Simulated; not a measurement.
All numbers below come from DFT PBE, scalar-relativistic, plane waves, PAW. Cutoff 420 eV, Γ-centred meshes of about 0.25 Å⁻¹ or finer for metals and 0.3 Å⁻¹ for insulators (2π included), Gaussian smearing. No spin polarisation.

Temperature and zero-point effects are left out.

Compare these two cells of Sn3P2, each relaxed at this level.

A. Space group P6_3/mmc (No. 194), hexagonal, a = 3.888 Å, c = 18.833 Å. Around Sn on a site of symmetry -6m2 lie 6 P at 2.93 Å; Sn on a site of symmetry 3m is surrounded by 3 P at 2.70 Å; P is surrounded by 3 Sn at 2.70 Å and 3 Sn at 2.93 Å.

B. Space group P-3m1 (No. 164), trigonal, a = 3.969 Å, c = 9.074 Å. Sn on a site of symmetry 3m is surrounded by 3 P at 2.73 Å; around Sn on a site of symmetry -3m lie 6 P at 2.87 Å; around P lie 6 Sn at 2.73–2.87 Å.

Question: Which is lower in energy, and by how much?

Answer: B is lower, by 33 meV/atom. A has space group P6_3/mmc (No. 194), 24.7 Å³/atom and no gap on its mesh; B has space group P-3m1 (No. 164), 24.8 Å³/atom and no gap. Counting P atoms around Sn (those within 1.25 times the shortest such distance or 1.15 times the sum of covalent radii; the shortest distance is added where it is long for a bond; a slash parts the counts of unlike sites), A has Sn 3/6 from 2.9 Å and B has Sn 3/6. Both come from trial cells of a structure search, whose lowest cell (anti-tetradymite type, R-3m, 24.5 Å³/atom) lies 23 meV/atom below the lower of the two.

Cells relaxed within their symmetry can be saddle points. Some candidate types were left out of the draw beforehand, so a known form may be missing.

Cost: 3 of the runs behind this (PBE cell relaxation; inputs of 5 to 10 atoms) needed 2.5 to 5 min of wall time each, on one thread of Intel Xeon at 2.7 GHz. Launch command: `dft run input.yaml --threads 1 --pin off --max-ram 2560MiB --backend cpu --events-out ev --progress --plain --runs-dir out`. The hosts were shared with other jobs. The program was a development build.
